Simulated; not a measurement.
Molecular dynamics on a 2×2×1 supercell (16 atoms) of CdSiN₂ (ordering on wurtzite), relaxed with r2SCAN. Forces come from PBE in a plane-wave code: constant energy and volume (NVE), velocities drawn at 1300 K, steps of 2 fs. Computed, non-magnetic; the trajectory is short and the cell small, so nothing here is a converged average. The structure comes from a prototype and may be hypothetical.

```yaml
crystal:
  lattice:
    - [6.2346461503, -1.0e-10, 0.0]
    - [-3.1173230751, 5.3993619498, 0.0]
    - [0.0, 0.0, 5.7445884073]
  atoms:
    - { symbol: Cd, position: [0.1666666667, 0.3333333333, 0.01073101] }
    - { symbol: Si, position: [0.3333333333, 0.1666666667, 0.5236034725] }
    - { symbol: "N", position: [0.1666666667, 0.3333333333, 0.4099277695] }
    - { symbol: "N", position: [0.3333333333, 0.1666666667, 0.805737748] }
    - { symbol: Cd, position: [0.1666666667, 0.8333333333, 0.01073101] }
    - { symbol: Si, position: [0.3333333333, 0.6666666667, 0.5236034725] }
    - { symbol: "N", position: [0.1666666667, 0.8333333333, 0.4099277695] }
    - { symbol: "N", position: [0.3333333333, 0.6666666667, 0.805737748] }
    - { symbol: Cd, position: [0.6666666667, 0.3333333333, 0.01073101] }
    - { symbol: Si, position: [0.8333333333, 0.1666666667, 0.5236034725] }
    - { symbol: "N", position: [0.6666666667, 0.3333333333, 0.4099277695] }
    - { symbol: "N", position: [0.8333333333, 0.1666666667, 0.805737748] }
    - { symbol: Cd, position: [0.6666666667, 0.8333333333, 0.01073101] }
    - { symbol: Si, position: [0.8333333333, 0.6666666667, 0.5236034725] }
    - { symbol: "N", position: [0.6666666667, 0.8333333333, 0.4099277695] }
    - { symbol: "N", position: [0.8333333333, 0.6666666667, 0.805737748] }
kpoints:
  mp_grid: { grid: [3, 3, 2] }
hamiltonian:
  xc: pbe
scf:
  occupations: { method: fermi_dirac, width: 0.112 }
md:
  ensemble: nve
  temperature: 1300
  timestep: 2.0
  n_steps: 40
  initial_velocities: maxwell_boltzmann
  seed: 3282
```

Run as `dft run input.yaml --threads 4 --pin off --max-ram 3686MiB --backend cpu --events-out ev --progress --plain --runs-dir out`. It took 3.4 min on 4 threads of Arm Neoverse N1 (shared host); peak host memory 0.76 GiB.

```csv
step,t (fs),T (K),free energy F from step 0 (meV/atom),kinetic energy (meV/atom),largest force (eV/Å)
0,0,1300,0.0,157.5,0.46
1,2,1254,5.7,152.0,1.10
2,4,1126,21.6,136.4,2.19
3,6,954,42.7,115.6,3.10
4,8,782,63.9,94.8,3.77
5,10,645,80.6,78.2,4.19
6,12,566,90.3,68.5,4.31
7,14,546,92.6,66.1,4.07
8,16,569,89.5,69.0,3.44
9,18,605,84.8,73.3,2.58
10,20,621,82.7,75.3,2.87
11,22,605,84.9,73.3,4.06
12,24,574,88.9,69.6,4.78
13,26,567,89.9,68.7,4.67
14,28,603,85.4,73.1,4.20
15,30,664,77.7,80.4,3.46
16,32,708,72.2,85.8,2.58
17,34,711,71.9,86.2,2.48
18,36,679,76.0,82.3,2.67
19,38,635,81.6,76.9,3.12
20,40,604,85.4,73.2,3.24
21,42,602,85.6,73.0,3.08
22,44,630,82.2,76.4,3.16
23,46,676,76.4,81.9,3.03
24,48,721,70.8,87.4,2.68
25,50,745,67.8,90.2,2.29
26,52,730,69.6,88.5,2.36
27,54,673,76.6,81.5,2.66
28,56,584,87.5,70.8,3.50
29,58,488,99.4,59.1,3.75
30,60,413,108.6,50.1,3.74
31,62,376,113.0,45.6,3.97
32,64,375,113.1,45.4,3.42
33,66,390,111.1,47.2,3.04
34,68,403,109.4,48.9,3.00
35,70,411,108.6,49.8,3.22
36,72,418,107.9,50.6,3.45
37,74,436,105.7,52.8,3.47
38,76,474,101.2,57.4,3.27
39,78,532,94.1,64.4,3.00
40,80,604,85.3,73.1,3.02
```

The temperature starts at 1300 K, is lowest at step 32 (375 K, 64 fs) and ends at 604 K. The atoms start on their lattice sites with kinetic energy alone, so much of it first passes into potential energy. The conserved energy stays within 1.28 meV an atom. By the last step the atoms have moved 0.17 Å in the root mean square, the drift of the whole cell taken out, 0.32 Å at most.

Positions (Å) and forces (eV/Å) at step 40:
```
Cd   0.017   1.976   0.263     0.075  -0.046  -2.458
Si   1.552   0.809   2.918    -0.991   0.047   2.033
N   -0.008   1.725   2.362    -0.817  -0.591  -0.034
N    1.430   0.947   4.602     0.407  -0.004  -1.430
Cd  -1.575   4.578   0.036     0.508  -0.222  -0.484
Si  -0.194   3.487   2.916     0.954   0.282   0.959
N   -1.772   4.339   2.197     1.103   0.424   1.504
N   -0.029   3.620   4.533    -0.115   0.182   1.107
Cd   3.195   1.651  -0.159    -0.531   0.712   0.781
Si   4.669   0.763   3.041    -0.287  -0.243  -1.640
N    3.053   1.683   2.299     0.436  -0.235   0.338
N    4.873   0.821   4.621     0.068   0.545   0.937
Cd   1.609   4.579   0.180    -0.432  -1.070  -0.674
Si   2.998   3.447   2.980    -0.035   0.683   2.105
N    1.432   4.342   2.374     0.327   0.647  -0.320
N    3.124   3.621   4.712    -0.670  -1.111  -2.724
```
